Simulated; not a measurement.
The elements of this relaxed trial sheet are hidden behind letters. Only a and b repeat, and vacuum parts the sheet from its images along c.

```
lattice vectors (Å)
   4.0208   -0.0153    0.0000
  -1.9955    3.4907    0.0000
   0.0000    0.0000   30.4967
fractional positions
X 0.0000 0.0000 0.2951
Z 0.3333 0.6667 0.3480
Z 0.6667 0.3333 0.2422
```

Theory: DFT PBE, scalar-relativistic, plane waves, PAW. Plane waves to 420 eV, a 14×14×1 mesh through Γ for the 3-atom cell and 0.10 eV Gaussian smearing; collinear spin.

- Layer group: p-3m1 (No. 72)
- In-plane cell: a = 4.021 Å, b = 4.021 Å, γ = 120.0°
- Area per atom: 4.67 Å²
- Thickness between the outermost nuclei: 3.22 Å
- Energy over the elements: −0.09 eV/atom
- Gap on the 14×14×1 mesh of the 3-atom cell: 0 eV (a metal)
- Net moment per atom: 1.33 μB

Energies are uncorrected and count from the elements' standard states at the same level.

Task: X is a d-block element of period 4 and Z is a p-block element of period 5. Which elements are they?

Result: X = Fe, Z = I, so the formula is FeI2. Fe at height 1.61 Å has 6 I at 2.83 Å; I at height 3.22 Å has 3 Fe at 2.83 Å. Other elements may fit the hints; this set was computed.

These runs have no spin–orbit coupling, which can matter for I. No Hubbard U is applied to the 3d shell of Fe. Another magnetic order may lie lower. A structure relaxed within its symmetry needn't be a true minimum.

Wall time of the runs with 3 atoms in the input, where recorded: PBE single point, 2.3 min; PBE cell relaxation (2 runs), 11 to 26 min each. They ran on one thread of Arm Neoverse N1. The times give a sense of scale, and aren't a controlled comparison. The hosts were shared, so the times are rough. The program was a development build.
